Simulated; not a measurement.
A relaxation computed with an electronic-structure code, from input to last step.

```yaml
crystal:
  lattice:
    - [4.1080970523, 0.0, 0.0]
    - [0.0, 4.2454062752, 0.0]
    - [0.0, 0.0, 6.7742385037]
  atoms:
    - { symbol: In, position: [0.25, 0.5, 0.0] }
    - { symbol: In, position: [0.75, 0.5, 0.0] }
    - { symbol: P, position: [0.2150238067, 0.1990481, 0.3333333333] }
    - { symbol: P, position: [0.7849761933, 0.1990481, 0.6666666667] }
    - { symbol: P, position: [0.2150238067, 0.8009519, 0.6666666667] }
    - { symbol: P, position: [0.7849761933, 0.8009519, 0.3333333333] }
basis:
  ecutwfc: 420
kpoints:
  mp_grid: { grid: [4, 4, 4] }
hamiltonian:
  xc: pbe
scf:
  occupations: { method: gaussian, width: 0.1 }
  lower_state_search: "off"
output:
  forces: true
  stress: true
  eigenvalues: true
relax:
  adjacent_minimum: "off"
  f_tol: 0.04
  max_steps: 70
  cell: { stress_tol: 0.4 }
```

```bash
dft run input.yaml --threads 1 --pin off --max-ram 2560MiB --backend cpu --events-out ev --progress --plain --runs-dir out
```

The calculation used DFT PBE, scalar-relativistic, plane waves, PAW.

Of 31 frames 10 are shown, positions in Å and forces in eV/Å; the SCF threshold varies from step to step. Steps run on the plane waves of an earlier cell, with a Pulay correction in the pressure. The basis is chosen afresh for the last frame, the zero of the energies, and at times for earlier ones too; energy and pressure step there, also at an unchanged geometry. Here that happened at steps 15 (-61 meV/atom, 2.8 GPa), 24 (-10 meV/atom, 0.5 GPa); the frames before carry an error of that size.

```xyz
6
Lattice="4.1081 0.0000 0.0000 0.0000 4.2454 0.0000 0.0000 0.0000 6.7742" Properties=species:S:1:pos:R:3:forces:R:3 pbc="T T T" step=1 free_energy_over_end_meV_per_atom=1906.09 pressure_GPa=31.09
In    1.0270    2.1227    0.0000    0.1595    0.0000    0.0000
In    3.0811    2.1227    0.0000   -0.1595    0.0000    0.0000
P     0.8833    0.8450    2.2581   -0.3539   -1.5922    0.7372
P     3.2248    0.8450    4.5162    0.3539   -1.5922   -0.7372
P     0.8833    3.4004    4.5162   -0.3539    1.5922   -0.7372
P     3.2248    3.4004    2.2581    0.3539    1.5922    0.7372
6
Lattice="4.7085 0.0000 0.0000 0.0000 4.1662 0.0000 0.0000 0.0000 6.7521" Properties=species:S:1:pos:R:3:forces:R:3 pbc="T T T" step=4 free_energy_over_end_meV_per_atom=725.74 pressure_GPa=8.18
In    1.1782    2.0831    0.0000    0.0090    0.0000    0.0000
In    3.5303    2.0831    0.0000   -0.0090    0.0000    0.0000
P     0.9340    0.6109    2.3682   -0.0600   -0.6414    0.4322
P     3.7744    0.6109    4.3839    0.0600   -0.6414   -0.4322
P     0.9340    3.5553    4.3839   -0.0600    0.6414   -0.4322
P     3.7744    3.5553    2.3682    0.0600    0.6414    0.4322
6
Lattice="5.4252 0.0000 0.0000 0.0000 3.9117 0.0000 0.0000 0.0000 6.3496" Properties=species:S:1:pos:R:3:forces:R:3 pbc="T T T" step=8 free_energy_over_end_meV_per_atom=249.29 pressure_GPa=-0.55
In    1.3628    1.9559    0.0000    0.0467    0.0000    0.0000
In    4.0624    1.9559    0.0000   -0.0467    0.0000    0.0000
P     1.1127    0.1469    2.0480   -0.8893   -0.8453    0.4041
P     4.3126    0.1469    4.3016    0.8893   -0.8453   -0.4041
P     1.1127    3.7648    4.3016   -0.8893    0.8453   -0.4041
P     4.3126    3.7648    2.0480    0.8893    0.8453    0.4041
6
Lattice="5.4042 0.0000 0.0000 0.0000 4.3112 0.0000 0.0000 0.0000 5.9790" Properties=species:S:1:pos:R:3:forces:R:3 pbc="T T T" step=11 free_energy_over_end_meV_per_atom=165.32 pressure_GPa=1.32
In    1.3583    2.1556    0.0000    0.0186    0.0000    0.0000
In    4.0459    2.1556    0.0000   -0.0186    0.0000    0.0000
P     1.0790    0.0005    1.8877    0.0656   -0.0028   -0.0301
P     4.3252    0.0005    4.0913   -0.0656   -0.0028    0.0301
P     1.0790    4.3108    4.0913    0.0656    0.0028    0.0301
P     4.3252    4.3108    1.8877   -0.0656    0.0028   -0.0301
6
Lattice="5.4479 0.0000 0.0000 0.0000 4.4108 0.0000 0.0000 0.0000 5.9236" Properties=species:S:1:pos:R:3:forces:R:3 pbc="T T T" step=14 free_energy_over_end_meV_per_atom=162.79 pressure_GPa=0.00
In    1.3702    2.2054    0.0000    0.0023    0.0000    0.0000
In    4.0777    2.2054    0.0000   -0.0023    0.0000    0.0000
P     1.0826    0.0007    1.8583    0.0130   -0.0041    0.0009
P     4.3653    0.0007    4.0653   -0.0130   -0.0041   -0.0009
P     1.0826    4.4101    4.0653    0.0130    0.0041   -0.0009
P     4.3653    4.4101    1.8583   -0.0130    0.0041    0.0009
6
Lattice="5.9913 0.0000 0.0000 0.0000 4.5147 0.0000 0.0000 0.0000 5.7000" Properties=species:S:1:pos:R:3:forces:R:3 pbc="T T T" step=18 free_energy_over_end_meV_per_atom=52.51 pressure_GPa=0.12
In    1.5340    2.2574    0.0000    0.1517    0.0000    0.0000
In    4.4573    2.2574    0.0000   -0.1517    0.0000    0.0000
P     1.0874    0.0012    1.7524    0.1174   -0.0071   -0.0704
P     4.9039    0.0012    3.9476   -0.1174   -0.0071    0.0704
P     1.0874    4.5135    3.9476    0.1174    0.0071    0.0704
P     4.9039    4.5135    1.7524   -0.1174    0.0071   -0.0704
6
Lattice="6.5885 0.0000 0.0000 0.0000 4.2560 0.0000 0.0000 0.0000 5.3426" Properties=species:S:1:pos:R:3:forces:R:3 pbc="T T T" step=21 free_energy_over_end_meV_per_atom=20.67 pressure_GPa=1.03
In    1.8780    2.1280    0.0000    0.1013    0.0000    0.0000
In    4.7105    2.1280    0.0000   -0.1013    0.0000    0.0000
P     1.0894    0.0039    1.5471    0.1624   -0.0255    0.0176
P     5.4991    0.0039    3.7955   -0.1624   -0.0255   -0.0176
P     1.0894    4.2520    3.7955    0.1624    0.0255   -0.0176
P     5.4991    4.2520    1.5471   -0.1624    0.0255    0.0176
6
Lattice="6.6468 0.0000 0.0000 0.0000 4.2058 0.0000 0.0000 0.0000 5.4119" Properties=species:S:1:pos:R:3:forces:R:3 pbc="T T T" step=24 free_energy_over_end_meV_per_atom=8.81 pressure_GPa=0.60
In    1.9117    2.1029    0.0000    0.0051    0.0000    0.0000
In    4.7350    2.1029    0.0000   -0.0051    0.0000    0.0000
P     1.0973    0.0012    1.5744   -0.0134   -0.0083   -0.0011
P     5.5495    0.0012    3.8374    0.0134   -0.0083    0.0011
P     1.0973    4.2046    3.8374   -0.0134    0.0083    0.0011
P     5.5495    4.2046    1.5744    0.0134    0.0083   -0.0011
6
Lattice="6.9334 0.0000 0.0000 0.0000 4.0772 0.0000 0.0000 0.0000 5.4140" Properties=species:S:1:pos:R:3:forces:R:3 pbc="T T T" step=28 free_energy_over_end_meV_per_atom=0.36 pressure_GPa=-0.08
In    2.0446    2.0386    0.0000    0.0244    0.0000    0.0000
In    4.8887    2.0386    0.0000   -0.0244    0.0000    0.0000
P     1.0968   -0.0003    1.5647    0.0090    0.0021   -0.0441
P     5.8366   -0.0003    3.8493   -0.0090    0.0021    0.0441
P     1.0968    4.0775    3.8493    0.0090   -0.0021    0.0441
P     5.8366    4.0775    1.5647   -0.0090   -0.0021   -0.0441
6
Lattice="6.9393 0.0000 0.0000 0.0000 4.0553 0.0000 0.0000 0.0000 5.4204" Properties=species:S:1:pos:R:3:forces:R:3 pbc="T T T" step=31 free_energy_over_end_meV_per_atom=0.00 pressure_GPa=-0.03
In    2.0516    2.0276    0.0000   -0.0025    0.0000    0.0000
In    4.8877    2.0276    0.0000    0.0025    0.0000    0.0000
P     1.0970    0.0000    1.5645    0.0011    0.0003   -0.0092
P     5.8423    0.0000    3.8559   -0.0011    0.0003    0.0092
P     1.0970    4.0553    3.8559    0.0011   -0.0003    0.0092
P     5.8423    4.0553    1.5645   -0.0011   -0.0003   -0.0092
```

The start is a random arrangement. At the end the space group is Pmmm (tolerance 0.05 Å).

The run took 2.6 min on 1 thread of Intel(R) Xeon(R) 6975P-C (Granite Rapids) (shared host), peak memory 0.44 GiB.

The k mesh is coarse.